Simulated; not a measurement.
Computed with DFT PBE, scalar-relativistic, plane waves, PAW. All cells share a 420 eV cutoff and Γ-centred k meshes spaced about 0.3 Å⁻¹ or finer (0.25 for metals, 2π included). No spin polarisation.

All energies are static (0 K, no zero-point motion).

Two relaxed structures of NbAl2N3:

A.

```yaml
crystal:
  lattice:
    - [-1.44615, 2.12668, 4.59946]
    - [1.44615, -2.12668, 4.59946]
    - [1.44615, 2.12668, -4.59946]
  atoms:
    - { symbol: Al, position: [0.66943, 0.66943, 0.00000] }
    - { symbol: Al, position: [0.33057, 0.33057, 0.00000] }
    - { symbol: Nb, position: [0.00000, 0.00000, 0.00000] }
    - { symbol: N, position: [0.81452, 0.31452, 0.50000] }
    - { symbol: N, position: [0.18548, 0.68548, 0.50000] }
    - { symbol: N, position: [0.50000, 0.00000, 0.50000] }
```

B.

```yaml
crystal:
  lattice:
    - [2.90381, 0.00000, 0.00000]
    - [-1.45190, 2.51477, 0.00000]
    - [0.00000, 0.00000, 7.59012]
  atoms:
    - { symbol: Al, position: [0.66667, 0.33333, 0.65513] }
    - { symbol: Al, position: [0.33333, 0.66667, 0.34487] }
    - { symbol: Nb, position: [0.00000, 0.00000, 0.00000] }
    - { symbol: N, position: [0.66667, 0.33333, 0.19599] }
    - { symbol: N, position: [0.33333, 0.66667, 0.80401] }
    - { symbol: N, position: [0.00000, 0.00000, 0.50000] }
```

Problem. Which is lower in energy, and by how much?

Solution. B is lower, by 166 meV/atom. A has Al and Nb ordered on rock salt sites, space group Immm (No. 71), 9.4 Å³/atom and no gap on its mesh; B has Al and Nb ordered on rock salt sites, space group P-3m1 (No. 164), 9.2 Å³/atom and no gap. In A, around Al lie 2 N at 1.97 Å, 4 N at 2.13 Å, 7 Al at 2.89–3.12 Å and 5 Nb at 3.01–3.04 Å; Nb has 6 N at 2.13–2.24 Å, 2 Nb at 2.89 Å and 10 Al at 3.01–3.04 Å; around N on a site of symmetry mm2 lie 2 Al at 1.97 Å, 2 Al at 2.13 Å and 2 Nb at 2.24 Å; 1 more site not described. In B, Al has 6 N at 2.02–2.05 Å, 9 Al at 2.89–2.90 Å and 3 Nb at 3.11 Å; Nb is surrounded by 6 N at 2.24 Å, 6 Nb at 2.90 Å and 6 Al at 3.11 Å; around N on a site of symmetry 3m lie 3 Al at 2.02 Å and 3 Nb at 2.24 Å; 1 more site not described. Both come from trial cells of a structure search.

With atoms moved at random, B came back. A had no clear such test and can be a saddle point.

Wall-clock times, where recorded: PBE cell relaxation (2 runs, 6 atoms), 26 s to 4.2 min each on one thread; PBE phonon run, 7.6 min on 3 threads. They ran on AMD EPYC (Zen 3). Launch command of the longest: `dft run input.yaml --threads 3 --pin off --max-ram 7680MiB --backend cpu --events-out ev --progress --plain --runs-dir out`. This isn't a like-for-like benchmark. The hosts were shared, and the program was a development build.
